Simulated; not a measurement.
Computed with DFT PBE, scalar-relativistic, plane waves, PAW. Settings: cutoff 420 eV, Γ-centred meshes spaced at most about 0.3 Å⁻¹, and about 0.25 Å⁻¹ or finer for metals (2π included), Gaussian smearing. No spin polarisation in the final relaxations.

Temperature and zero-point effects are left out.

Two relaxed structures of MgNi2Se3:

A.

Space group I4/mmm (No. 139). a = 3.664 Å, b = 3.664 Å, c = 15.392 Å, α = 90.00°, β = 90.00°, γ = 90.00°
```tsv
atom	site	symmetry	x	y	z
Mg	2a	4/mmm	0.0000	0.0000	0.0000
Ni	4e	4mm	0.5000	0.5000	0.1667
Se	4e	4mm	0.0000	0.0000	0.1780
Se	2b	4/mmm	0.5000	0.5000	0.0000
```

B.

Space group P-3m1 (No. 164). a = 3.674 Å, b = 3.674 Å, c = 8.830 Å, α = 90.00°, β = 90.00°, γ = 120.00°
| atom | site | symmetry | x | y | z |
| --- | --- | --- | --- | --- | --- |
| Mg | 1b | -3m. | 0.0000 | 0.0000 | 0.5000 |
| Ni | 2d | 3m. | 0.6667 | 0.3333 | 0.8365 |
| Se | 2d | 3m. | 0.3333 | 0.6667 | 0.6963 |
| Se | 1a | -3m. | 0.0000 | 0.0000 | 0.0000 |

Question: Which form is favoured at zero pressure, and by what margin per atom?

Answer: They are level within the accuracy (5 meV/atom apart, with B the lower in these runs). A has Mg and Ni ordered on rock salt sites, space group I4/mmm (No. 139), 17.2 Å³/atom and no gap on its mesh; B has Mg and Ni ordered on rock salt sites, space group P-3m1 (No. 164), 17.2 Å³/atom and no gap. In A, Mg has 6 Se at 2.59–2.74 Å; Ni has 1 Se at 2.39 Å and 5 Se at 2.57–2.60 Å; Se on a site of symmetry 4mm is surrounded by 1 Ni at 2.39 Å, 4 Ni at 2.60 Å and 1 Mg at 2.74 Å; 1 more site not described. In B, Mg is surrounded by 6 Se at 2.74 Å; Ni is surrounded by 6 Se at 2.46–2.57 Å; around Se on a site of symmetry 3m lie 3 Ni at 2.46 Å and 3 Mg at 2.74 Å; 1 more site not described. Both come from invented guesses.

For metals, differences of a few meV/atom aren't resolved. No Hubbard U is applied to the 3d shell of Ni. Trial moments died out on the coarse mesh in I4/mmm and P-3m1; another magnetic start might hold. Cells relaxed within their symmetry can be saddle points.

Wall time of the runs with 6 atoms in the input, where recorded: PBE single point (2 runs), 47 s to 3.3 min each; PBE cell relaxation (2 runs), 3.6 to 11 min each. They ran on one thread of Intel Xeon at 2.5 GHz (Skylake/Cascade Lake). Launch command: `dft run input.yaml --threads 1 --pin off --max-ram 2560MiB --backend cpu --events-out ev --progress --plain --runs-dir out`. This isn't a like-for-like benchmark. The hosts were shared, and the program was a development build.
